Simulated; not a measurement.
What does the program print for the nuclei with this input?

The cell is a computed structure from the Materials Project (it need not be an observed phase), ions relaxed with PBE at fixed cell.

```yaml
crystal:
  lattice:
    - [2.8243559241, 1.630642653, 4.0291619438]
    - [-2.8243559241, 1.630642653, 4.0291619438]
    - [0.0, -3.2612853061, 4.0291619438]
  atoms:
    - { symbol: B, position: [0.5, 0.5, 0.5] }
    - { symbol: B, position: [0.8035618738, 0.3182549451, 0.8035618738] }
    - { symbol: B, position: [0.8035618738, 0.8035618738, 0.3182549451] }
    - { symbol: B, position: [0.3182549451, 0.8035618738, 0.8035618738] }
    - { symbol: B, position: [0.6817450549, 0.1964381262, 0.1964381262] }
    - { symbol: B, position: [0.1964381262, 0.6817450549, 0.1964381262] }
    - { symbol: B, position: [0.1964381262, 0.1964381262, 0.6817450549] }
    - { symbol: B, position: [0.0078835598, 0.3240742638, 0.0078835598] }
    - { symbol: B, position: [0.0078835598, 0.0078835598, 0.3240742638] }
    - { symbol: B, position: [0.3240742638, 0.0078835598, 0.0078835598] }
    - { symbol: B, position: [0.6759257362, 0.9921164402, 0.9921164402] }
    - { symbol: B, position: [0.9921164402, 0.6759257362, 0.9921164402] }
    - { symbol: B, position: [0.9921164402, 0.9921164402, 0.6759257362] }
    - { symbol: C, position: [0.6193599747, 0.6193599747, 0.6193599747] }
    - { symbol: C, position: [0.3806400253, 0.3806400253, 0.3806400253] }
kpoints:
  mp_grid: { grid: [7, 7, 7] }
scf:
  occupations: { method: fermi_dirac, width: 0.05 }
hamiltonian:
  xc: r2scan
  pseudopotentials: { kind: paw }
output:
  forces: true
  stress: true
  populations: true
  efg: { quadrupole_moments_barn: { B: 0.04059 }, contact_densities: true }
```

```sh
dft run input.yaml --threads 1 --pin off --max-ram 2560MiB --backend cpu --events-out ev --progress --plain --runs-dir out
```

Of the output, the block on the nuclei alone is shown; the set-up, the SCF iterations, energies, forces and stress are cut. One atom of each set with nearly equal values is shown.

```
--- PAW observables at the nuclei: V_zz in 10²¹ V/m², potentials from the cell's mean, atoms counted from 1 ---
  atom   1  B  V_zz =    -5.550578   η = 0.0000   by run symmetry: allowed   C_q = -5.4477 MHz
            electrostatic potential = -324.250862 V   contact ρ = 488.528027 e/Å³
  atom   2  B  V_zz =    -0.581943   η = 0.9023   by run symmetry: allowed   C_q = -0.5712 MHz
            electrostatic potential = -324.766531 V   contact ρ = 484.697691 e/Å³
  atom   8  B  V_zz =    -0.637412   η = 0.0241   by run symmetry: allowed   C_q = -0.6256 MHz
            electrostatic potential = -325.081486 V   contact ρ = 484.960607 e/Å³
  atom  14  C  V_zz =    -1.089176   η = 0.0000   by run symmetry: allowed
            electrostatic potential = -416.149554 V   contact ρ = 864.210954 e/Å³
```

The run took 35 s of wall time (35 s of CPU time) and 0.71 GiB at its peak, on 1 thread of Arm Neoverse V1 (aarch64; 8 cores open to the job, memory cap 2.5 GiB, no GPU), a shared host with a load of 0.6 a core.

With no gap above 0.1 eV, as in a metal, the gradients can converge slowly in k.
